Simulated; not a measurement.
**All-electron card of CsCl**

```
CELL_PARAMETERS angstrom
5.96619 0.00000 0.00000
-2.98309 5.16687 0.00000
0.00000 0.00000 7.01683
ATOMIC_POSITIONS crystal
Cs 0.33333 0.66667 0.93807
Cs 0.66667 0.33333 0.43807
Cl 0.33333 0.66667 0.43793
Cl 0.66667 0.33333 0.93793
```

Atoms are numbered in the order listed.

Conventional cell: a = 5.966 Å, b = 5.966 Å, c = 7.017 Å, α = 90.00°, β = 90.00°, γ = 120.00°. Cs (atom 1) has 5 Cl at 3.44 to 3.51 Å as nearest neighbours. Cl (atom 3) has 5 Cs at 3.44 to 3.51 Å as nearest neighbours.

The structure comes from a relaxation in the same program, started in the wurtzite type, and has space group P6_3/mmc. Whether it is a known phase or the ground state wasn't checked. The relaxation left the symmetry of that type.

Spin–orbit coupling is left out, though it moves levels of the heavy atoms by tenths of an eV or more.

All numbers are computed: DFT, PBE, all-electron LAPW, scalar-relativistic; DFT, PBE, PAW with the program's default frozen-core files, scalar-relativistic; DFT, PBE, all-electron PAW with datasets made for the crystal, scalar-relativistic.

For LAPW: a Γ-centred 8×8×5 k mesh, Fermi–Dirac smearing of 0.03 eV, basis error target 1 meV/atom, no spin polarisation. PAW takes a cutoff of 420 eV at this cell. The crystal-made all-electron datasets (AE datasets) take a cutoff of 180 eV at this cell. The runs share mesh, smearing and spin set-up. Values come from LAPW unless marked.

Spin–orbit coupling is left out, which moves gradients at and beside heavy atoms by some per cent and at worst by a factor of two.

* Pressure at this cell: 0.1 kbar
* Volume per atom: 54.08 Å³

Task: Field gradients Vzz (crystal-made datasets): what does the calculation give?

Result: Cs1 -1.77 (η = 0.00), Cl3 0.03 (η = 0.00) in 10²¹ V/m².

Task: Bader charges (from the PAW run): what does the calculation give?

Result: Cs1 +0.85, Cl3 -0.85 e.

Task: Band gap: what does the calculation give?

Result: 4.48 eV, direct at Γ.

Task: Löwdin charges (with 0.14 e of the cell spilling out of the atomic basis, so their sizes and signs hang on that basis): what does the calculation give?

Result: Cs1 0.83, Cl3 -0.76 e.

Cost: 3 timed runs behind this (inputs of 4 atoms) took 41 to 65 s of wall time each, on one thread (processor not recorded). The program was a development build.
